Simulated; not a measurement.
Here is a calculation.

File input.yaml:

```yaml
crystal:
  lattice:
    - [3.42205097, 0.0, 0.0]
    - [0.0, 3.42205097, 0.0]
    - [0.0, 0.0, 4.26046148]
  atoms:
    - { symbol: Cu, position: [0.0, 0.5, 0.0] }
    - { symbol: Cu, position: [0.5, 0.0, 0.5] }
    - { symbol: O, position: [0.0, 0.0, 0.25] }
    - { symbol: O, position: [0.0, 0.0, 0.75] }
hamiltonian:
  xc: lda
  pseudopotentials: { kind: paw }
  hubbard: { sites: [{ species: Cu, l: d, u_eff: 4.5 }] }
kpoints:
  mp_grid: { grid: [8, 8, 6] }
scf:
  occupations: { method: fermi_dirac, width: 0.05 }
output:
  forces: true
  stress: true
  eigenvalues: true
relax:
  f_tol: 0.01
  max_steps: 40
  cell: { stress_tol: 0.05 }
```

Potentials or basis: built-in PAW.

Command:

```console
$ dft run input.yaml --threads 2 --pin off --max-ram 5632MiB --backend cpu --events-out ev --progress --plain --runs-dir out
```

Q: What does it give for the space group after relaxing (to 0.05 Å)?

A: P4_2/mmc (No. 131).

Q: Estimate the relaxed cell.

A: a = 2.862 Å, b = 2.862 Å, c = 5.074 Å, α = 90.00°, β = 90.00°, γ = 90.00°.

Q: What does it give for the relaxed volume?

A: 10.39 Å³/atom.

Final structure:
```cif
data_structure
_symmetry_space_group_name_H-M 'P 1'
_symmetry_Int_Tables_number 1
_cell_length_a 2.8616
_cell_length_b 2.8616
_cell_length_c 5.0739
_cell_angle_alpha 90.000
_cell_angle_beta 90.000
_cell_angle_gamma 90.000
_cell_volume 41.55
loop_
_atom_site_label
_atom_site_type_symbol
_atom_site_fract_x
_atom_site_fract_y
_atom_site_fract_z
_atom_site_occupancy
Cu1 Cu 0.00000 0.50000 0.00000 1
Cu2 Cu 0.50000 0.00000 0.50000 1
O1 O 0.00000 0.00000 0.25000 1
O2 O 0.00000 0.00000 0.75000 1
```

Caveat: the electronic state changed during the relaxation; the volume moved by over 15 %; the pressure holds a Pulay correction of +0.9 GPa for the finite cutoff; the run has no spin polarisation; U without spin polarisation on a metal has little footing; the PAW data sets come from PBE, with cores solved anew for the run's functional, which leaves a small shift of forces and pressure.

Timing: the LDA+U cell relaxation behind this (4 atoms in its input) took 40 s (wall time) on 2 threads of Arm Neoverse V1, with a peak memory of 0.41 GiB. The host was shared with other jobs. The program was a development build.
